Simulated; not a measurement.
Level of theory: DFT PBE, scalar-relativistic, plane waves, PAW. All cells share a 420 eV cutoff and Γ-centred k meshes spaced at most about 0.3 Å⁻¹ (about 0.25 or finer for metals, 2π included). No spin polarisation.

Each guess is relaxed in cell and atoms at zero pressure, on a coarse mesh first where it starts far from rest and then on a converged one. The steps can't lower the symmetry of the start, but it can rise. Energies are static (0 K, no zero-point motion).

Two unrelaxed guesses for SnGeTe2:

A.

Space group P4/mmm (No. 123). a = 4.351 Å, b = 4.351 Å, c = 6.153 Å, α = 90.00°, β = 90.00°, γ = 90.00°
```tsv
atom	site	symmetry	x	y	z
Sn	1a	4/mmm	0.0000	0.0000	0.0000
Ge	1d	4/mmm	0.5000	0.5000	0.5000
Te	1b	4/mmm	0.0000	0.0000	0.5000
Te	1c	4/mmm	0.5000	0.5000	0.0000
```

B.

Space group P4/mmm (No. 123). a = 4.351 Å, b = 4.351 Å, c = 6.153 Å, α = 90.00°, β = 90.00°, γ = 90.00°
```json
{"atom": "Sn", "site": "1d", "symmetry": "4/mmm", "x": "0.5000", "y": "0.5000", "z": "0.5000"}
{"atom": "Ge", "site": "1a", "symmetry": "4/mmm", "x": "0.0000", "y": "0.0000", "z": "0.0000"}
{"atom": "Te", "site": "1b", "symmetry": "4/mmm", "x": "0.0000", "y": "0.0000", "z": "0.5000"}
{"atom": "Te", "site": "1c", "symmetry": "4/mmm", "x": "0.5000", "y": "0.5000", "z": "0.0000"}
```

Question: Which guess leads to the lower structure, and by how much?

Answer: Both fall into one structure. A: P4/mmm at 29.1 Å³/atom → P4/mmm at 30.2 Å³/atom; B: P4/mmm at 29.1 Å³/atom → P4/mmm at 30.2 Å³/atom. Conventional cell: a = 4.403 Å, c = 6.224 Å. Sn is surrounded by 6 Te at 3.11 Å; Ge has 6 Te at 3.11 Å; around Te on its first site lie 2 Ge at 3.11 Å and 4 Sn at 3.11 Å; Te on its second site is surrounded by 2 Sn at 3.11 Å and 4 Ge at 3.11 Å.

Space group P4/mmm (No. 123). a = 4.403 Å, b = 4.403 Å, c = 6.224 Å, α = 90.00°, β = 90.00°, γ = 90.00°
```tsv
atom	site	symmetry	x	y	z
Sn	1d	4/mmm	0.5000	0.5000	0.5000
Ge	1a	4/mmm	0.0000	0.0000	0.0000
Te	1b	4/mmm	0.0000	0.0000	0.5000
Te	1c	4/mmm	0.5000	0.5000	0.0000
```

Ends held by symmetry can be saddle points. This end isn't the lowest form computed: that has Sn and Ge ordered on rock salt sites, space group R3m (No. 160) and lies 30 meV/atom below it. These runs have no spin–orbit coupling, which can matter for Te. Some candidate types were left out of the draw beforehand, so a known form may be missing.
